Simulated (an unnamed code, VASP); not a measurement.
## Cr: VASP beside the unnamed code

```xyz
2
Lattice="2.8143 0.0000 0.0000 0.0000 2.8143 0.0000 0.0000 0.0000 2.8143" Properties=species:S:1:pos:R:3 pbc="T T T"
Cr    0.0000    0.0000    0.0000
Cr    1.4071    1.4071    1.4071
```

Alike in both runs: functional PBEsol; k mesh 18 × 18 × 18; occupations methfessel-paxton of order 1, width 0.1 eV; no spin polarisation.

The unnamed code relaxed the structure, and its values are those at the end. VASP's run is a single point on that final structure, the one shown.

```csv
,VASP,unnamed code
version,VASP 6.6.1,unnamed code
potentials or method,"VASP PAW PBE potentials, release 64 (Cr_pv)","scalar-relativistic, plane waves, PAW"
plane-wave cutoff (eV),520,420
valence electrons in the cell,24,28
```

|  | VASP | unnamed code | unnamed code less VASP |
| --- | --- | --- | --- |
| gap on the k mesh at the Fermi level (eV) | none | none | - |
| pressure (GPa) | -0.6 | 0.0 | +0.58 |

A gap of «none» marks a metal or a gap that the smearing closes. The two sets of potentials don't hold the same shells in valence.

Caveats: the PAW data sets were made with another functional, which shifts forces and pressure a little (VASP); the run has no spin polarisation. Spin polarisation is off, so any magnetic state and its effect on volume and gap are missing.

How long it took:

|  | VASP | unnamed code |
| --- | --- | --- |
| wall time | not given | 4.3 s |
| run on | 1 core | 4 threads |
| processor | Intel Xeon Platinum 8488C (Sapphire Rapids) | Intel Xeon 6975P-C (Granite Rapids) |
| launch command | `mpirun -np 1 vasp_std > vasp.out` | `dft run input.yaml --threads 4 --pin off --max-ram 12288MiB --backend cpu --events-out ev --progress --plain --runs-dir out` |

Each time is that of a single run on a shared host, so it is rough. The unnamed code's time covers its whole relaxation, of 5 steps. The unnamed code was a development build. These times show the scale of the cost.
